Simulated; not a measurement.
```
CELL_PARAMETERS angstrom
1.45715 0.84129 4.56767
-1.45715 0.84129 4.56767
0.00000 -1.68257 4.56767
ATOMIC_POSITIONS crystal
Rh 0.00000 0.00000 0.00000
Li 0.50000 0.50000 0.50000
O 0.25000 0.25000 0.25000
O 0.75000 0.75000 0.75000
```

```json
{
  "orbitals": "PBE",
  "datasets": "hard PAW set made for 700 eV",
  "k mesh": "4×4×4",
  "empty bands": "89",
  "response cutoff": "200 eV",
  "wave cutoff": "700 eV",
  "frequencies": "contour deformation",
  "q → 0 term": "the completed-sum build's own treatment",
  "band sums": "completed",
  "spin-orbit coupling": "off"
}
```

Program: an electronic-structure code. The Kohn-Sham gap (from k = (0, 0, -0.5) to k = (0.25, 0.25, -0.5)) is 1.47 eV.

(1) By how much does G0W0 change the gap?

Answers

(1) By +1.42 eV, to 2.89 eV. The valence edge moves by -1.33 eV (Z = 0.71) and the conduction edge by +0.09 eV (Z = 0.72).

This ran on a trial build of the method. The cell is a model at fixed atoms and needn't be the relaxed known crystal. Points k are given in fractions of the reciprocal vectors. The mesh is coarse, so these are values at the stated settings, not converged ones. The response is still cut, so the gap isn't quite at its basis limit. The build that completes the sums treats q → 0 its own way, which shifts gaps on a coarse mesh by up to tenths of an eV. The gap is read on the mesh, and the crystal's band edges can lie off it.
